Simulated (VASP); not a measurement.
# H₂O: self-consistent run

H₂O, molecule in box, 3 atoms in the cell. R2SCAN; PAW potentials O, H (PBE set).

What the run is for: energy.

## Input

INCAR:
```
SYSTEM = H2O
METAGGA = R2SCAN
ISMEAR = 0
SIGMA = 0.03
LWAVE = .FALSE.
LCHARG = .FALSE.
ISIF = 0
PREC = Accurate
LASPH = .TRUE.
LREAL = Auto
ALGO = Normal
EDIFF = 1E-7
NELM = 120
GGA_COMPAT = .FALSE.
ENCUT = 720
EFERMI = MIDGAP
NELMDL = -8
LMIXTAU = .TRUE.
ROPT = -0.00025 -0.00025
```

KPOINTS:
```
k-points
0
Gamma
  1 1 1
```

POSCAR:
```
H2O
1.0
   10.0000000000      0.0000000000      0.0000000000
    0.0000000000     11.0000000000      0.0000000000
    0.0000000000      0.0000000000     10.0000000000
O H
1 2
Direct
    0.4628400000      0.5292090900      0.4823100000
    0.5397600000      0.5608636400      0.5279000000
    0.4767300000      0.4429545500      0.4869000000
```

Commands:
```
cat potpaw_PBE.64/O/POTCAR potpaw_PBE.64/H/POTCAR > POTCAR
mpirun -np 1 vasp_gam > vasp.out
```

## Result

- Gap on the mesh (eV): 7.178
- Fermi level (eV): -3.944

Levels at the zone centre (eV from the valence top there):

| 1 | 2 | 3 |
|---|---|---|
| -2.163 | 0.000 | 7.178 |

The largest force is 0.316 eV/A.

VASP 6.6.1 took 325 s on 1 core (Intel Xeon 6975P-C (Granite Rapids)), a shared host.
